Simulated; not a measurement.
Trial structure of Ti5AlN6, not yet relaxed:

```cif
data_structure
_symmetry_space_group_name_H-M 'P4/mmm'
_symmetry_Int_Tables_number 123
_cell_length_a 3.2722
_cell_length_b 3.2722
_cell_length_c 13.8830
_cell_angle_alpha 90.000
_cell_angle_beta 90.000
_cell_angle_gamma 90.000
_cell_volume 148.65
loop_
_atom_site_label
_atom_site_type_symbol
_atom_site_symmetry_multiplicity
_atom_site_Wyckoff_symbol
_atom_site_fract_x
_atom_site_fract_y
_atom_site_fract_z
_atom_site_occupancy
Ti1 Ti 2 g 0.00000 0.00000 0.66667 1
Ti2 Ti 2 h 0.50000 0.50000 0.83333 1
Ti3 Ti 1 a 0.00000 0.00000 0.00000 1
Al1 Al 1 d 0.50000 0.50000 0.50000 1
N1 N 2 g 0.00000 0.00000 0.83333 1
N2 N 1 c 0.50000 0.50000 0.00000 1
N3 N 2 h 0.50000 0.50000 0.33333 1
N4 N 1 b 0.00000 0.00000 0.50000 1
```

Method: DFT PBE, scalar-relativistic, plane waves, PAW. Cutoff 420 eV; k points 6×6×2 on the computed 12-atom cell (Γ-centred); Gaussian smearing, width 0.10 eV; collinear spin from starting moments 1.0 1.0 1.0 1.0 1.0 0.0 0.0 0.0 0.0 0.0 0.0 0.0 μB.

The zero of energy is the elements' standard structures at the same level (N₂ as a molecule); no fitted shifts are applied.

Task: What does a single point on this coarse mesh give?

Result: The pressure is -40.8 GPa (the mean over three directions, positive in compression), the largest force is 0.96 eV/Å, and the energy is −1.10 eV/atom against the elements. The shortest distance is 2.31 Å.

Task: How much does it gain on relaxing, and where does it end?

Result: Relaxing gains about 0.50 eV/atom (the start's value is from the coarse mesh, so the gain is rough) in 14 ionic steps and ends at −1.59 eV/atom on the finer mesh. The symmetry stays P4/mmm (No. 123). The volume per atom shrinks by 23.9 %, from 12.4 to 9.4 Å³. The shortest distance goes from 2.31 Å (Al–N and Ti–N) to 2.04 Å (Al–N). Conventional cell: a = 2.981 Å, c = 12.734 Å. Ti on a site of symmetry 4mm is surrounded by 6 N at 2.09–2.17 Å, 8 Ti at 2.94–2.98 Å and 4 Al at 3.02 Å; Al has 6 N at 2.04–2.11 Å, 4 Al at 2.98 Å and 8 Ti at 3.02 Å; N on a site of symmetry 4mm has 6 Ti at 2.09–2.11 Å; 5 more sites not described.

The last run used a 12×12×4 mesh (in the run's order of axes) for its 12-atom cell and Gaussian smearing of 0.10 eV. The relaxation can't lower the symmetry of the start. Symmetry constrained the relaxation, so the result can be a saddle point.

Wall time of the runs with 12 atoms in the input, where recorded: PBE single point, 2.1 min; PBE cell relaxation (2 runs), 6.3 to 10 min each. They ran on one thread of Intel Xeon at 2.5 GHz (Skylake/Cascade Lake). Launch command: `dft run input.yaml --threads 1 --pin off --max-ram 2560MiB --backend cpu --events-out ev --progress --plain --runs-dir out`. Each time covers all that its run computed. The hosts were shared with other jobs. The program was a development build.
